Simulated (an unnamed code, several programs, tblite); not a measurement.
# What each method gives for Lu3AlAs4 (ordering on rocksalt)

An ordered 8-atom cell of Lu3AlAs4 on the rocksalt lattice (Pm-3m), relaxed with r2SCAN in the unnamed code, was computed with several methods. It is cubic, Pm-3m (No. 221); conventional cell a = 5.621 Å, 22.20 Å³ an atom. Around Al lie 6 As at 2.81 Å; around As lie 6 Lu at 2.81 Å; around Lu lie 6 As at 2.81 Å; around As lie 2 Al at 2.81 Å and 4 Lu at 2.81 Å. All values are calculated for a non-magnetic cell, which may be hypothetical.

```yaml
crystal:
  lattice:
    - [5.62084, 0.00000, 0.00000]
    - [0.00000, 5.62084, 0.00000]
    - [0.00000, 0.00000, 5.62084]
  atoms:
    - { symbol: Al, position: [0.00000, 0.00000, 0.00000] }
    - { symbol: As, position: [0.50000, 0.50000, 0.50000] }
    - { symbol: Lu, position: [0.50000, 0.50000, 0.00000] }
    - { symbol: As, position: [0.00000, 0.00000, 0.50000] }
    - { symbol: Lu, position: [0.50000, 0.00000, 0.50000] }
    - { symbol: As, position: [0.00000, 0.50000, 0.00000] }
    - { symbol: Lu, position: [0.00000, 0.50000, 0.50000] }
    - { symbol: As, position: [0.50000, 0.00000, 0.00000] }
```

Gaps and times are for a single point on this cell; volume and bulk modulus come from each method's own relaxation or energy curve at fixed shape. Times are rough, from shared hosts (Arm Neoverse V1), and each method has its own mesh and cell size. GFN1-xTB (tblite) treats a cluster of cells at its zone centre, which samples few k points: where these miss a band edge, the gap comes out too large for that reason alone. Gaps from k meshes are read at a limited set of points (mesh, symmetry points, PBE's band edges), so each method's own least gap may be somewhat smaller. xTB and the PM methods were fitted mostly to molecules, and can miss a solid's gap by electronvolts. d marks a direct gap, i an indirect one (no mark: not told apart), a dash a value that wasn't computed or didn't pass its checks.

| method | kind | gap (eV) | own volume (Å³/atom) | bulk modulus (GPa) | atoms computed | processor time |
| --- | --- | --- | --- | --- | --- | --- |
| light PBE (260 eV, its own mesh) | light plane-wave | overlap 0.47 | – | – | 8 | 4 s |
| GFN1-xTB (tblite) | tight binding | 0 | – | – | 64 | – |
| PBE | semilocal | overlap 0.48 | 22.48 | 71 | 8 | 20 s |
| r2SCAN | semilocal | overlap 0.35 | 22.20 | 81 | 8 | 40 s |

Runs without a result: GFN2-xTB (tblite) (single point), PM7 (MOPAC) (single point).

With PBE and r2SCAN the bands overlap or touch, or nearly. Semilocal functionals can close a real gap, so this doesn't show a metal; small gaps of other methods may in turn close between the points read or with spin-orbit coupling, and the solid may be a semimetal.

The runs are scalar-relativistic, without spin-orbit coupling.
